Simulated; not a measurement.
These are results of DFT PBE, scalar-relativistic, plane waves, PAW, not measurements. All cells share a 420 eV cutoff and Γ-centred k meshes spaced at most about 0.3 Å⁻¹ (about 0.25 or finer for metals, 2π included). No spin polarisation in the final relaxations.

These are static total energies at zero pressure. All come from trial cells, and lower structures may exist.

Problem. These unrelaxed guesses for CuSn4 are each relaxed within their symmetry. Order them by the energy at which they end, lowest first.
A.

```xyz
10
Lattice="3.1433 0.0000 0.0000 -1.5717 2.7222 0.0000 0.0000 0.0000 29.2316" Properties=species:S:1:pos:R:3 pbc="T T T"
Cu    0.0000    1.8148   21.9237
Cu    1.5717    0.9074    7.3079
Sn    0.0000    1.8148   27.7700
Sn    0.0000    1.8148    4.3847
Sn    0.0000    1.8148   10.2310
Sn    0.0000    1.8148   16.0774
Sn    1.5717    0.9074   24.8468
Sn    1.5717    0.9074    1.4616
Sn    1.5717    0.9074   13.1542
Sn    1.5717    0.9074   19.0005
```

B.

```xyz
5
Lattice="-3.6701 3.6701 2.3212 3.6701 -3.6701 2.3212 3.6701 3.6701 -2.3212" Properties=species:S:1:pos:R:3 pbc="T T T"
Cu    0.0000    0.0000    0.0000
Sn    4.4041    1.4680    0.0000
Sn   -0.7340    2.2021    2.3212
Sn    1.4680    2.9361    0.0000
Sn    2.2021    0.7340    2.3212
```

Solution. B (ends in I4/m, 0 meV/atom), A (ends in P6_3/mmc, 21 meV/atom). Even the lowest end lies +0.10 eV/atom against the elements.

Cells relaxed within their symmetry can be saddle points. Some types were kept out of the candidates beforehand, so the set may lack a known form.

Timing: of two of the runs behind this (PBE cell relaxation; inputs of 5 to 10 atoms), the shorter needed 9 min of wall time and the longer 18 min, on one thread of Arm Neoverse V2. Launch command: `dft run input.yaml --threads 1 --pin off --max-ram 2560MiB --backend cpu --events-out ev --progress --plain --runs-dir out`. The hosts were shared with other jobs. The program was a development build.
